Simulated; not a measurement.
**Property card for HfPd**

Level of theory: DFT PBE, scalar-relativistic, plane waves, PAW.

Cutoff 420 eV; k points 24×24×12 on the computed 2-atom cell (Γ-centred); Gaussian smearing, width 0.10 eV; no spin polarisation.

The structure is relaxed at this level of theory with its symmetry kept, and needn't be the ground state of this composition.

```
Hf Pd
1.0
     3.13804    0.00000    0.00000
    -1.56902    2.71762    0.00000
     0.00000    0.00000    4.38835
Hf Pd
1 1
Cartesian
  0.0000 1.8117 0.0000
  1.5690 0.9059 2.1942
```

| Item | Value |
| --- | --- |
| Space group | P-6m2 (No. 187) |
| Volume per atom | 18.71 Å³ |
| Formation energy from the elements' standard states (uncorrected) | -0.372 eV/atom |
| Kohn–Sham band gap | none (metal) |
| Density of states at the Fermi level | 2.7 states/eV per cell |
| Orbital (Löwdin) character within 0.5 eV of the Fermi level | Hf 5d 72 %, Pd 4d 15 %, unprojected 7 % |
| Bader charge by site (e) | Hf (1 in the cell) 1.02, Pd (1 in the cell) -1.02 |

Spin-orbit coupling is left out, which matters for the bands of heavy elements.

The cell was found from a structure generator's guess, not taken from experiment. Löwdin shares on free-atom orbitals overweight diffuse shells.

Wall-clock times with 2 atoms in the input, where recorded: PBE single point, 85 s; PBE cell relaxation, 5.5 min. They ran on one thread of Intel Xeon at 2.7 GHz. Launch command: `dft run input.yaml --threads 1 --pin off --max-ram 2560MiB --backend cpu --events-out ev --progress --plain --runs-dir out`. Each time covers all that its run computed. The hosts were shared, and the program was a development build.
